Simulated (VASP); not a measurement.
**TlBr: single point with PBE**

TlBr:

```xyz
2
Lattice="0.0000 3.3879 3.3879 3.3879 0.0000 3.3879 3.3879 3.3879 0.0000" Properties=species:S:1:pos:R:3 pbc="T T T"
Tl    0.0000    0.0000    0.0000
Br    3.3879    3.3879    3.3879
```

The cell comes from a database or a generator and needn't be the stable form of this composition.

```
Program             : VASP 6.6.1
Task                : single point
Functional          : PBE
Potentials or basis : VASP PAW PBE potentials, release 64 (Tl_d, Br)
Cutoff              : 520 eV
k mesh              : 8 × 8 × 8
Occupations         : gaussian, width 0.02 eV
Spin                : no spin polarisation
```

```yaml
Pressure: 0.0 GPa
Band_gap_on_the_k_mesh: 2.31 eV, direct
```

Levels at points of the mesh, in eV from the valence-band top:
```
           k point  band 6  band 7  band 8  band 9  band 10  band 11  band 12  band 13  band 14  band 15
(0.00, 0.00, 0.00)   -9.92   -4.09   -1.41   -1.41    -1.41     6.12     6.12     6.12     8.24     8.24
(0.50, 0.00, 0.00)   -9.90   -4.90   -1.28   -1.28     0.00     2.31     4.24     4.24     8.93    10.74
(0.50, 0.50, 0.00)   -9.83   -3.80   -2.66   -1.90    -1.90     5.16     5.87     5.87     6.04    10.52
```

Run time: 14 s on 1 thread of Intel(R) Xeon(R) 6975P-C (Granite Rapids), with other jobs on the host, peak memory 0.21 GiB.

Caveat: spin-orbit coupling is left out, which as a rule narrows the gap of such compounds by several tenths of an eV. A k mesh can miss the band edges.
